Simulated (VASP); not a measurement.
# SnTe (Fm-3m) in VASP: further runs, part 2 of 2

VASP 6.6.1. Earlier steps stand in the parts before.

**3. Single point, r2SCAN**

This run uses another cell than the first one, of 32.47 Å³/atom.

The input, POSCAR:

```
SnTe
1.0
    0.0000000000      3.1903475804      3.1903475804
    3.1903475804      0.0000000000      3.1903475804
    3.1903475804      3.1903475804      0.0000000000
Sn Te
1 1
Direct
    0.0000000000      0.0000000000      0.0000000000
    0.5000000000      0.5000000000      0.5000000000
```

The input, INCAR.step1:

```
ALGO = Normal ; EDIFF = 1E-5
ENCUT = 550 ; GGA = PE
GGA_COMPAT = False ; ISMEAR = 0
LASPH = True ; LCHARG = False
LREAL = False ; LWAVE = True
NBANDS = 17 ; NELM = 120
PREC = Accurate ; SIGMA = 0.01
```

The input, INCAR.step2:

```
ALGO = Normal ; EDIFF = 1E-6
ENCUT = 550 ; GGA_COMPAT = False
ISIF = 2 ; ISMEAR = 0
ISTART = 1 ; LASPH = True
LCHARG = False ; LMIXTAU = True
LREAL = False ; LWAVE = False
METAGGA = R2SCAN ; NBANDS = 17
NELM = 120 ; PREC = Accurate
SIGMA = 0.01
```

The input, KPOINTS:

```
k-points
0
Gamma
  6 6 6
```

Potentials or basis: VASP PAW PBE potentials, release 64 (Sn_d, Te).

Command:

```bash
> cat potpaw_PBE.64/Sn_d/POTCAR potpaw_PBE.64/Te/POTCAR > POTCAR
> cp INCAR.step1 INCAR
> mpirun -np 1 vasp_std > vasp.out
> cp INCAR.step2 INCAR
> mpirun -np 1 vasp_std > vasp.out
```

OUTCAR:

```text
EDIFF = 1E-6
   ENCUT = 550
   ISIF = 2
   ISMEAR = 0
   ISTART = 1
   LASPH = True
   LREAL = False
   METAGGA = R2SCAN
   NELM = 120
   PREC = Accurate

 ion  position               nearest neighbor table
   1  0.000  0.000  0.000-   2 3.19   2 3.19   2 3.19   2 3.19   2 3.19   2 3.19
   2  0.500  0.500  0.500-   1 3.19   1 3.19   1 3.19   1 3.19   1 3.19   1 3.19

  LATTYP: Found a face centered cubic cell.
 ALAT       =     6.3806951608

  Lattice vectors:

[... 495 lines left out ...]
     17      18.0668      0.00000

------------------------ aborting loop because EDIFF is reached ----------------------------------------

  FORCE on cell =-STRESS in cart. coord.  units (eV):
  Direction    XX          YY          ZZ          XY          YZ          ZX
  --------------------------------------------------------------------------------------
  -------------------------------------------------------------------------------------
  Total       -0.0127232     -0.0127232     -0.0127232      0.0000000      0.0000000      0.0000000
  in kB       -0.3138800     -0.3138800     -0.3138800      0.0000000      0.0000000      0.0000000
  external PRESSURE =      -0.3138800 kB  Pullay stress =       0.0000000 kB

 VOLUME and BASIS-vectors are now :
 -----------------------------------------------------------------------------
  energy-cutoff  :      550.00
  volume of cell :       64.94
      direct lattice vectors                 reciprocal lattice vectors
     0.000000000  3.190347580  3.190347580    -0.156722736  0.156722736  0.156722736
     3.190347580  0.000000000  3.190347580     0.156722736 -0.156722736  0.156722736
     3.190347580  3.190347580  0.000000000     0.156722736  0.156722736 -0.156722736

 POSITION                                       TOTAL-FORCE (eV/Angst)
 -----------------------------------------------------------------------------------
      0.00000      0.00000      0.00000        -0.000000      0.000000      0.000000
      3.19035      3.19035      3.19035         0.000000     -0.000000     -0.000000
 -----------------------------------------------------------------------------------
    total drift:                               -0.000000      0.000000      0.000000

  FREE ENERGIE OF THE ION-ELECTRON SYSTEM (eV)
  ---------------------------------------------------
  free  energy   TOTEN  =       -50.6843750374 eV

  energy  without entropy=      -50.6843750374  energy(sigma->0) =      -50.68437504
```

OUTCAR.step1:

```text
EDIFF = 1E-5
   ENCUT = 550
   GGA = PE
   ISMEAR = 0
   LASPH = True
[... 530 lines left out ...]
 -----------------------------------------------------------------------------------
      0.00000      0.00000      0.00000        -0.000000     -0.000000     -0.000000
      3.19035      3.19035      3.19035         0.000000      0.000000      0.000000
 -----------------------------------------------------------------------------------
    total drift:                               -0.000000      0.000000      0.000000

  FREE ENERGIE OF THE ION-ELECTRON SYSTEM (eV)
  ---------------------------------------------------
  free  energy   TOTEN  =        -7.5621488089 eV

  energy  without entropy=       -7.5620045408  energy(sigma->0) =       -7.56207667
```

OSZICAR.step1:

```text
N       E                     dE             d eps       ncg     rms          rms(c)
DAV:   1     0.129353710396E+03    0.12935E+03   -0.96300E+03   544   0.139E+03
DAV:   2     0.502617621683E+01   -0.12433E+03   -0.12109E+03   569   0.340E+02
DAV:   3    -0.724725218068E+01   -0.12273E+02   -0.12193E+02   651   0.943E+01
DAV:   4    -0.761112042702E+01   -0.36387E+00   -0.36356E+00   676   0.165E+01
DAV:   5    -0.762522139510E+01   -0.14101E-01   -0.14101E-01   793   0.316E+00    0.430E+00
DAV:   6    -0.756050001007E+01    0.64721E-01   -0.14886E-01   728   0.248E+00    0.276E+00
DAV:   7    -0.756160865339E+01   -0.11086E-02   -0.56984E-02   673   0.111E+00    0.101E+00
DAV:   8    -0.756226208254E+01   -0.65343E-03   -0.10313E-02   663   0.739E-01    0.363E-01
DAV:   9    -0.756205314936E+01    0.20893E-03   -0.76872E-04   734   0.232E-01    0.110E-01
DAV:  10    -0.756214785408E+01   -0.94705E-04   -0.19113E-04   597   0.714E-02    0.217E-02
DAV:  11    -0.756214880886E+01   -0.95478E-06   -0.50476E-05   678   0.506E-02
   1 F= -.75621488E+01 E0= -.75620767E+01  d E =-.144268E-03
```

Wall time 72 s (1 thread of Intel Xeon (Emerald Rapids), shared host); peak memory 0.22 GiB.

What came out:

```
Free energy            : -50.6844 eV
Pressure               : 0.0 GPa
Band gap on the k mesh : 0.15 eV
```

Levels at points of the mesh, in eV from the valence-band top:
| k point | band 6 | band 7 | band 8 | band 9 | band 10 | band 11 | band 12 | band 13 | band 14 | band 15 |
| --- | --- | --- | --- | --- | --- | --- | --- | --- | --- | --- |
| (0.00, 0.00, 0.00) | -13.20 | -4.89 | -2.37 | -2.37 | -2.37 | 3.36 | 3.36 | 3.36 | 5.05 | 5.05 |
| (0.50, 0.00, 0.00) | -11.94 | -8.59 | -2.01 | -2.01 | 0.00 | 0.15 | 0.35 | 0.35 | 8.13 | 8.97 |
| (0.50, 0.50, 0.00) | -11.64 | -6.73 | -5.70 | -3.92 | -3.92 | 2.47 | 4.94 | 4.94 | 6.43 | 9.11 |

Caveat: semilocal functionals underestimate gaps, and a narrow one can read as zero; the PAW data sets were made with another functional, which shifts forces and pressure a little; spin-orbit coupling is left out, which moves the levels of the heavy elements.

**4. Single point, PBE**

This run uses another cell than the first one, of 32.99 Å³/atom.

The input, INCAR:

```
PREC = Accurate
ENCUT = 500
EDIFF = 1E-6
ISMEAR = 0
SIGMA = 0.01
LREAL = False
LASPH = True
NELM = 120
ALGO = Normal
ISIF = 2
LWAVE = False
LCHARG = False
GGA = PE
NBANDS = 17
GGA_COMPAT = False
```

The input, KPOINTS:

```
regular mesh
0
Gamma
  6 6 6
```

The input, POSCAR:

```
SnTe
1.0
    0.0000000000      3.2073527514      3.2073527514
    3.2073527514      0.0000000000      3.2073527514
    3.2073527514      3.2073527514      0.0000000000
Sn Te
1 1
Direct
    0.0000000000      0.0000000000      0.0000000000
    0.5000000000      0.5000000000      0.5000000000
```

Command:

```bash
> cat potpaw_PBE.64/Sn_d/POTCAR potpaw_PBE.64/Te/POTCAR > POTCAR
> mpirun -np 1 vasp_std > vasp.out
```

Run time: 10 s. Hardware: 1 thread of Intel Xeon (Emerald Rapids), shared host; peak memory 0.2 GiB.

It converged, with:

```yaml
Free_energy: -7.5645 eV
Pressure: -0.1 GPa
Band_gap_on_the_k_mesh: 0.06 eV
```

Levels at points of the mesh, in eV from the valence-band top:
```csv
k point,band 7,band 8,band 9,band 10,band 11,band 12,band 13,band 14
"(0.00, 0.00, 0.00)",-4.87,-1.99,-1.99,-1.99,3.25,3.25,3.25,4.86
"(0.50, 0.00, 0.00)",-8.05,-1.66,-1.66,0.00,0.06,0.46,0.46,7.67
"(0.50, 0.50, 0.00)",-6.42,-5.19,-3.48,-3.48,2.39,4.68,4.68,6.01
```

Caveat: semilocal functionals underestimate gaps, and a narrow one can read as zero; spin-orbit coupling is left out, which moves the levels of the heavy elements.

**5. The runs side by side**

```tsv
level	cell	cutoff (eV)	gap on the mesh (eV)	pressure (GPa)
PBEsol	a = 4.444 Å, angles 60.0°, 2 atoms	500	0.17	0.0
r2SCAN	a = 4.512 Å, angles 60.0°, 2 atoms	550	0.15	0.0
PBE	a = 4.536 Å, angles 60.0°, 2 atoms	500	0.06	-0.1
```

Alike in all rows: task single point; potentials or basis VASP PAW PBE potentials, release 64 (Sn_d, Te); no spin polarisation; k mesh 6 × 6 × 6; smearing gaussian 0.01 eV.

Caveats: semilocal functionals underestimate gaps, and a narrow one can read as zero; spin-orbit coupling is left out, which moves the levels of the heavy elements; the PAW data sets were made with another functional, which shifts forces and pressure a little (at least some runs).

Total energies depend on the potentials used, so only differences within one code and one set of settings carry meaning.

**6. Against experiment**

Step 2. A measured gap of SnTe is 0.18 eV (direct; 300 K; a printed reference work, textbook); the calculated 0.17 eV misses it by -0.01 eV. Spin-orbit coupling on Sn, Te is left out. The value is that of PBEsol on a finite k mesh, which can miss the band edges, without temperature or zero-point motion. Semilocal functionals fall short of measured gaps as a rule.

Step 3. A measured gap of SnTe is 0.18 eV (direct; 300 K; a printed reference work, textbook); the calculated 0.15 eV misses it by -0.03 eV. Spin-orbit coupling on Sn, Te is left out. The value is that of r2SCAN on a finite k mesh, which can miss the band edges, without temperature or zero-point motion.

Step 4. Against the measured gap of SnTe, 0.18 eV (direct; 300 K; a printed reference work, textbook), the calculated 0.06 eV is off by -0.12 eV. Spin-orbit coupling on Sn, Te is left out. The value is that of PBE on a finite k mesh, which can miss the band edges, without temperature or zero-point motion. Semilocal functionals fall short of measured gaps as a rule.
